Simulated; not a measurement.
# MgF2: the cost of one run

Computed with an electronic-structure code (DFT PBE, scalar-relativistic, unless a step's input says otherwise).

## (1) The structure to begin with

The structure is tetragonal, space group P4_2/mnm (No. 136). Conventional cell: a = 4.621 Å, b = 4.621 Å, c = 3.016 Å, α = 90.00°, β = 90.00°, γ = 90.00°. Around Mg (site symmetry mmm) lie 6 F at 1.98 Å. F (site symmetry m2m) has 3 Mg at 1.98 Å as nearest neighbours.

Structure file:

```xyz
6
Lattice="4.6213 0.0000 0.0000 0.0000 4.6213 0.0000 0.0000 0.0000 3.0159" Properties=species:S:1:pos:R:3 pbc="T T T"
Mg    0.0000    0.0000    0.0000
Mg    2.3107    2.3107    1.5079
F     1.3993    1.3993    0.0000
F     0.9113    3.7100    1.5079
F     3.2220    3.2220    0.0000
F     3.7100    0.9113    1.5079
```

Atoms are numbered in the order of the input: Mg1, Mg2, F3, F4, F5, F6.

## (2) The deformed structure

Space group P4_2/mnm before, P4_2/mnm after.

## (3) LAPW, all electrons

The input, input.yaml:

```yaml
crystal:
  lattice:
    - [4.575087, 0.0, 0.0]
    - [0.0, 4.575087, 0.0]
    - [0.0, 0.0, 3.0159]
  atoms:
    - { symbol: Mg, position: [0.0, 0.0, 0.0] }
    - { symbol: Mg, position: [0.5, 0.5, 0.5] }
    - { symbol: F, position: [0.3028, 0.3028, 0.0] }
    - { symbol: F, position: [0.1972, 0.8028, 0.5] }
    - { symbol: F, position: [0.6972, 0.6972, 0.0] }
    - { symbol: F, position: [0.8028, 0.1972, 0.5] }
kpoints:
  mp_grid: { grid: [5, 5, 7] }
  band_path:
    path:
      - [0.0, 0.0, 0.0]
      - [0.0, 0.5, 0.0]
      - [0.5, 0.5, 0.0]
      - [0.0, 0.0, 0.0]
      - [0.0, 0.0, 0.5]
      - [0.0, 0.5, 0.5]
      - [0.5, 0.5, 0.5]
      - [0.0, 0.0, 0.5]
      - [0.0, 0.5, 0.0]
    npoints: 5
scf:
  occupations: { method: fermi_dirac, width: 0.02 }
hamiltonian:
  xc: pbe
  pseudopotentials: { kind: all_electron, lapw: { basis_error: 0.001 } }
output:
  forces: true
  stress: true
  eigenvalues: true
```

Launch:

```
$ dft run input.yaml --threads 2 --pin off --max-ram 6144MiB --backend cpu --events-out ev --progress --plain --runs-dir out
```

**Question.** How long does this run take on 2 threads of Arm Neoverse V1, shared host, and how much memory does it need?

About 19 s, with a peak of 0.41 GiB.
